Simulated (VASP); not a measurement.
Write the native input for VASP 6.6.1 that does the following.

| Property | Result |
| --- | --- |
| Task | single point |
| Functional | LDA |
| Potentials or basis | VASP PAW LDA potentials, release 64 (Hg, Te) |
| Cutoff | 520 eV |
| k mesh | 9 × 9 × 4 |
| Occupations | gaussian, width 0.03 eV |
| Spin | no spin polarisation |
| Dipole correction | no |
| Further INCAR settings | ALGO = Fast; EDIFF = 1e-06; NBANDS = 36 |

The structure of HgTe lies in POSCAR:

```
HgTe
1.0
    4.4365371250      0.0000000000      0.0000000000
   -2.2182685625      3.8421538551      0.0000000000
    0.0000000000      0.0000000000     10.0628997398
Hg Te
3 3
Direct
    0.6415137318      0.6415137318      0.0000000000
    0.3584862682      0.0000000000      0.6666666667
    0.0000000000      0.3584862682      0.3333333333
    0.5491849265      0.5491849265      0.5000000000
    0.4508150735      0.0000000000      0.1666666667
    0.0000000000      0.4508150735      0.8333333333
```

The cell was built by a generator and needn't be a form met in nature.

One way to write it, as run:

INCAR

```
SYSTEM = HgTe
  PREC = Accurate
  ENCUT = 520
  EDIFF = 1E-6
  ISMEAR = 0
  SIGMA = 0.03
  LREAL = .False.
  LASPH = .True.
  NELM = 100
  ALGO = Fast
  ISIF = 2
  LWAVE = .False.
  LCHARG = .False.
  NBANDS = 36
```

KPOINTS

```
regular mesh
0
Gamma
  9 9 4
  0 0 0
```

Potentials or basis: VASP PAW LDA potentials, release 64 (Hg, Te).

The run is started by

```sh
$ cat potpaw_LDA.64/Hg/POTCAR potpaw_LDA.64/Te/POTCAR > POTCAR
$ mpirun -np 1 vasp_std > vasp.out
```

It gave:

```json
{
  "Pressure": "0.4 GPa",
  "Largest force": "0.056 eV/Å",
  "Band gap on the k mesh": "0.37 eV, indirect (least direct gap 0.59 eV)"
}
```

Caveat: spin-orbit coupling is left out, which moves the levels of the heavy elements; an odd mesh through Γ misses points on the zone boundary, where band edges often lie.

Run time: 3.4 min on 1 thread of Intel(R) Xeon(R) Platinum 8259CL CPU @ 2.50GHz (Skylake/Cascade Lake), on a shared host, peak memory 0.38 GiB.
